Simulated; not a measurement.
# Yb3SnO: H interstitial

Level of theory: PBE, no spin polarisation, scalar-relativistic; plane waves to 420 eV (PAW set soft_2), k-mesh 3×3×3.

The relaxed host crystal (no gap at this level of theory):

```cif
data_structure
_symmetry_space_group_name_H-M 'P 1'
_symmetry_Int_Tables_number 1
_cell_length_a 4.8001
_cell_length_b 4.8001
_cell_length_c 4.8001
_cell_angle_alpha 90.000
_cell_angle_beta 90.000
_cell_angle_gamma 90.000
_cell_volume 110.60
loop_
_atom_site_label
_atom_site_type_symbol
_atom_site_fract_x
_atom_site_fract_y
_atom_site_fract_z
_atom_site_occupancy
Yb1 Yb 0.00000 0.50000 0.50000 1
Yb2 Yb 0.50000 0.00000 0.50000 1
Yb3 Yb 0.50000 0.50000 0.00000 1
Sn1 Sn 0.00000 0.00000 0.00000 1
O1 O 0.50000 0.50000 0.50000 1
```

Supercell of 20 atoms, rows of the matrix [[-1,1,1],[1,-1,1],[1,1,-1]] times the cell vectors; H interstitial at (0.000, 0.000, 0.500) in fractions of the cell above. Atoms are relaxed at the host's cell, from a start shaken by 0.05 Å near the defect.

Distances from the added H (Å), by shell of the perfect crystal:

```csv
shell,perfect crystal,"relaxed, charge 0"
4 Yb,2.40,2.34
2 Sn,2.40,2.56
```

```csv
charge,gap of the cell on the mesh (eV)
0,0.00
```

Formation energy of the neutral defect: 0.28 eV, taking atoms from and to the elements' standard states (no corrections for gases), so it belongs to those chemical potentials alone.

Relaxed cell at charge 0:

```
Yb3SnO H_i charge 0
1.0
    -4.8001    4.8001    4.8001
     4.8001   -4.8001    4.8001
     4.8001    4.8001   -4.8001
Yb Sn O H
12 4 4 1
Direct
  0.4960 0.7509 0.7464
  0.0060 0.2510 0.7563
  0.0027 0.7509 0.2531
  0.4929 0.2510 0.2432
  0.2495 0.4945 0.2432
  0.7493 0.0041 0.2531
  0.7493 0.4975 0.7464
  0.2495 0.0076 0.7563
  0.7495 0.7510 0.4999
  0.2493 0.2509 0.4996
  0.2493 0.7510 0.9997
  0.7495 0.2509 0.9998
  0.9994 0.5009 0.4997
  0.4994 0.0009 0.4997
  0.5158 0.5173 0.9997
  0.9830 0.9846 0.9997
  0.4979 0.4995 0.4968
  0.0008 0.0024 0.5026
  0.0008 0.4995 0.9997
  0.4979 0.0024 0.9997
  0.2496 0.2512 0.9997
```

Caveats: 4f shell without a U, which puts 4f levels too near the Fermi level; small supercell, so energies and levels can be off by tenths of an eV; one random start near the defect, so other minima are possible.

Wall-clock times, where recorded: PBE single point (20 atoms), 5.8 s; PBE cell relaxation (5 atoms), 7.8 s; PBE relaxation (21 atoms), 2.6 min. They ran on 8 threads of Arm Neoverse V2. Launch command: `dft run input.yaml --threads 8 --pin off --max-ram 14336MiB --backend cpu --events-out ev --progress --plain --runs-dir out`. Each time covers all that its run computed. The machines were shared, and the program was a development build.
